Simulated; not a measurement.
The cell is a computed one, relaxed with DFT PBE, scalar-relativistic, plane waves, PAW, from a structure search; it needn't be the ground state.

```yaml
crystal:
  lattice:
    - [4.49798, 0.00000, 0.00000]
    - [-2.24899, 3.89536, 0.00000]
    - [0.00000, 0.00000, 11.05828]
  atoms:
    - { symbol: Sn, position: [0.33333, 0.66667, 0.80890] }
    - { symbol: Sn, position: [0.66667, 0.33333, 0.19110] }
    - { symbol: Sn, position: [0.33333, 0.66667, 0.54893] }
    - { symbol: Sn, position: [0.66667, 0.33333, 0.45107] }
    - { symbol: Ge, position: [0.00000, 0.00000, 0.88670] }
    - { symbol: Ge, position: [0.00000, 0.00000, 0.11330] }
```

Kinematic powder pattern with Cu Kα radiation (1.5418 Å), neutral-atom form factors and the Lorentz–polarisation factor, no thermal motion; peaks from 8° to 90° over 1 % of the strongest.

Question: What powder pattern does it give?

Answer: The strongest line lies at 24.22°.

```csv
2θ (°),d (Å),I (%)
22.83,3.895,4.5
24.14,3.686,33
24.22,3.674,100
33.47,2.677,6.8
39.99,2.255,55
40.09,2.249,54
47.26,1.923,14
47.35,1.920,33
47.40,1.918,17
53.19,1.722,1.9
55.13,1.666,1.3
57.92,1.592,19
63.55,1.464,9.1
63.66,1.462,5.9
63.77,1.459,14
68.64,1.367,1.9
72.57,1.303,6.9
72.77,1.300,20
72.84,1.298,9.7
77.86,1.227,5.3
77.96,1.226,6.7
78.02,1.225,8.0
81.78,1.178,3.6
86.30,1.127,4.6
86.56,1.125,6.5
```

Time and hardware: one of the runs behind this, the PBE cell relaxation (6 atoms in its input), took 3.6 min of wall time on one thread of Intel Xeon at 2.7 GHz, with a peak memory of 0.79 GiB. Command: `dft run input.yaml --threads 1 --pin off --max-ram 2560MiB --backend cpu --events-out ev --progress --plain --runs-dir out`. The host was shared with other jobs. The program was a development build.
